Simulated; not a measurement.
## Settings compared: NaNbSe2

Input:

```yaml
crystal:
  lattice:
    - [3.300437, 0.0, 0.0]
    - [-1.650219, 2.858264, 0.0]
    - [0.0, 0.0, 16.160761]
  atoms:
    - { symbol: Na, position: [0.0, 0.0, 0.0] }
    - { symbol: Na, position: [0.0, 0.0, 0.5] }
    - { symbol: Se, position: [0.3333, 0.6667, 0.152] }
    - { symbol: Se, position: [0.6666, 0.3333, 0.652] }
    - { symbol: Se, position: [0.3333, 0.6667, 0.348] }
    - { symbol: Se, position: [0.6667, 0.3334, 0.848] }
    - { symbol: Nb, position: [0.0, 0.0, 0.25] }
    - { symbol: Nb, position: [0.0, 0.0, 0.75] }
kpoints:
  mp_grid: { grid: [6, 6, 2], shift: [0, 0, 0] }
magnetization:
  spin_polarized: true
scf:
  occupations: { method: fermi_dirac, width: 0.1461 }
hamiltonian:
  pseudopotentials: { kind: paw }
  xc: pbe
basis:
  ecutwfc: 420
output:
  forces: true
  stress: true
  eigenvalues: true
```

Launch command:

```bash
dft run input.yaml --threads 1 --pin off --max-ram 2560MiB --backend cpu --events-out ev --progress --plain --runs-dir out
```

Origin of the cell: a known structure type with other elements, at an estimated volume, so it need not be a known compound.

Output of this run (shortened):

```
Warning: crystal.lattice misses the space group found at crystal.symmetry.tolerance 1.0e-5 in a digit that the deck types, which is why this is a warning: making the lattice exact moves one o […]
band count auto-derived: 66 (N_el = 108.0; filled up to band 54; 65 by the electrons, moments and atoms)
Pseudopotentials: kind: paw
Pseudopotential: Na, paw, valence charge 9, recommended cutoff 420 eV (normal), Na.paw
Pseudopotential: Se, paw, valence charge 16, recommended cutoff 420 eV (normal), Se.paw
Pseudopotential: Nb, paw, valence charge 13, recommended cutoff 420 eV (normal), Nb.paw
Functional definition: PBE
  exchange = pbe_x(kappa = kappa, mu = beta*pi^2/3)
  correlation = pbe_c(beta = beta)
Crystal: 8 atoms, lattice volume = 152.453 Å³
Basis set: ecut = 420 eV, 3043 PW (Γ), exchange–correlation on 48×48×240 points (8 copies of the dense FFT grid, shifted against one another)
Bands: 66, of which v1, the nominal top of the filled ones, is band 54 counted from 1 (53 counted from 0)
[… 9 lines left out …]
Initial density: superposition of atomic densities (chi_scale 0.1, normalization cell, long waves kept (reshape's long-wave potential 0.41 eV rms))
Functional: x = pbe(κ = 0.804, μ = 0.219515), c = pbe(β = 0.066725)
SCF iter   1: F=—  HF=-33962.336293 eV  Δρ=2.88e-2  dr2=6.20e0  dr2_m=0.00e0  M=0.000 μB ∫|m|=0.000 μB
SCF iter   2: F=—  HF=-33961.354356 eV  Δρ=2.04e-2  dr2=3.72e0  dr2_m=0.00e0  M=0.000 μB ∫|m|=0.000 μB  defer=1
SCF iter   3: F=—  HF=-33956.866750 eV  Δρ=2.08e-2  dr2=3.38e0  dr2_m=4.19e-1  M=3.567 μB ∫|m|=3.587 μB  defer=1
SCF iter   4: F=—  HF=-33959.723558 eV  Δρ=1.55e-2  dr2=5.80e-1  dr2_m=2.97e-1  M=0.413 μB ∫|m|=0.672 μB
SCF iter   5: F=—  HF=-33959.910876 eV  Δρ=7.46e-3  dr2=1.79e-1  dr2_m=6.12e-2  M=0.188 μB ∫|m|=0.388 μB  defer=5
[… 3 lines left out …]
SCF iter   9: F=—  HF=-33959.972518 eV  Δρ=2.64e-4  dr2=1.38e-3  dr2_m=0.00e0  M=0.000 μB ∫|m|=0.000 μB
SCF iter  10: F=—  HF=-33959.972042 eV  Δρ=2.69e-5  dr2=6.36e-6  dr2_m=0.00e0  M=0.000 μB ∫|m|=0.000 μB
SCF iter  11: F=—  HF=-33959.971956 eV  Δρ=1.54e-5  dr2=2.23e-6  dr2_m=0.00e0  M=0.000 μB ∫|m|=0.000 μB
SCF iter  12: F=—  HF=-33959.971958 eV  Δρ=4.11e-6  dr2=3.36e-7  dr2_m=0.00e0  M=0.000 μB ∫|m|=0.000 μB
SCF iter  13: F=-33959.971958 eV  HF=-33959.971958 eV  Δρ=1.46e-6  dr2=5.28e-8  dr2_m=0.00e0  M=0.000 μB ∫|m|=0.000 μB
SCF 1 converged in 13 iterations: F = -33959.971958 eV  dr2 = 5.28e-8
SCF converged after 13 iterations
Magnetization: 0.0000 μB (54.0000 up, 54.0000 down)
Absolute magnetization: 0.0000 μB (∫|ρ↑−ρ↓|)
Spin contamination: 0.0000 ħ² per cell (⟨S²⟩ above its minimum at these occupations)
Per-site moments (μB) at R_I (Å): [(0.0, 1.282358), (0.0, 1.282358), (0.0, 1.022011), (0.0, 1.022011), (0.0, 1.022011), (0.0, 1.022011), (0.0, 1.022011), (0.0, 1.022011)]
Free energy (F): -33959.971958 eV
Harris-Foulkes:  -33959.971958 eV  (|F-HF|=2.49e-8)
Internal energy: -33959.905029 eV  (E = F + TS)
E sigma→0 (E₀):  -33959.938493 eV
Entropy (-TS):   -0.066929 eV (-8.366 meV/atom)
Fermi energy:    12.174568 eV
--- Per-component energies (eV) ---
  E_band       = -1934.316619
  E_kinetic    = 1534.657305
  E_local      = -15065.977096  (includes V_loc(G=0)·N_el)
  E_nonlocal   = -1914.738088
  E_hartree    = 6932.097777
  E_xc         = -859.282825
  E_vxc        = -937.053697  (∫ρ·V_xc dr)
  E_paw        = -14317.073830  (= ΣΔE_a)
  E_vpaw       = 584.582136  (= ΣTr[D̂ρ^β])
  E_aug_tail   = -0.002400  (compensation charges beyond the density's cutoff)
  E_ewald      = -10269.585871
  E_smearing   = -0.066929  (= −TS)
  Σ components = -33959.971958   (vs F -33959.971958, Δ=0.00e0)
[… 4 lines left out …]
  atom   4  Se     0.001870     0.000965    -2.802144
  atom   5  Se     0.001976    -0.001145     2.802143
  atom   6  Se     0.000099    -0.002102     2.802144
  atom   7  Nb    -0.003858     0.002228     0.000000
  atom   8  Nb    -0.001921     0.001109     0.000000
  max |Σ_I F_I| component: 7.74e-8 eV/Å
--- Stress (GPa, compression-positive) ---
       19.923381      -0.001252      -0.002750
       -0.001252      19.921936      -0.004763
       -0.002750      -0.004763      12.861781
  P = ⅓ Tr σ = 17.5690 GPa (175.690 kbar)
```

The same input was run again with these changes:

1. `basis.xc_grid` default → 4
2. `scf.eigensolver.kind` default → davidson; `basis.precision` default → f64
3. `hamiltonian.hubbard` default → { sites: [{ species: Nb, l: d, u_eff: 4.0 }], double_counting: amf }
4. `scf.algorithm` default → direct_min

```tsv
run	end	SCF iterations	P (GPa)	max force component (eV/Å)	moment (μB)	ΔE(σ→0) (meV/atom)
base	converged	13	17.57	2.802	0.00	0
1	converged	13	17.57	2.802	0.00	0.00
2	converged	13	17.57	2.802	0.00	0.00
3	converged	14	17.79	2.838	0.00	–
4	cut by time	6	–	–	–	–
```

Energies are compared only where functional, datasets, charge and starting cell are the same.

Caveats of the base run: no moments, though an odd count or open d shells may carry them; spin is on but no moment was typed; the k mesh is coarse if the cell is a metal.

Time of the base run: 84 s of wall time on 1 CPU thread(s) of a shared host, from the program's own first density.
